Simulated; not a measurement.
## BeCl₂, a known structure type with other elements, at an estimated volume

```
CELL_PARAMETERS angstrom
0.00000 0.00000 5.19681
5.18820 0.00000 0.00000
2.59410 4.87217 -2.59841
ATOMIC_POSITIONS crystal
Cl 0.11811 0.10320 0.23622
Cl 0.88189 0.89680 0.76378
Cl 0.38189 0.33942 0.76378
Cl 0.61811 0.66058 0.23622
Be 0.25000 0.00000 0.00000
Be 0.75000 0.00000 0.00000
```

Single point with r2SCAN, no spin polarisation. Cutoff 500 eV, PAW datasets, 6×6×6 Γ-centred k mesh, fermi-dirac filling (width 0.0179 eV).

Question: Is the cell too large or too small?

Answer: The pressure is -2.6 GPa (compression positive), so with the atoms held at these fractions the cell would first shrink; the forces are large, so a full relaxation may end otherwise.

Question: Give the Bader charges.

Answer: Bader charges in e: Be +1.72, Cl -0.86. In the mean Be gives up most and Cl takes most.

Question: Is it stable against the elements?

Answer: -1.61 eV an atom against the elements' usual phases (free molecules for gases, crystals otherwise, with no correction for O₂ or N₂), so it is bound against them; other compounds may still compete. Relaxing would lower it.

Question: Metal or insulator? Give the gap.

Answer: The gap is 6.90 eV, indirect (the least direct gap found is 7.09 eV).

Origin: a known structure type with other elements, at an estimated volume, so it need not be a known compound.

Run time: the run behind this (6 atoms in its input) took 64 s of wall time on one thread (processor not recorded). The program was a development build.
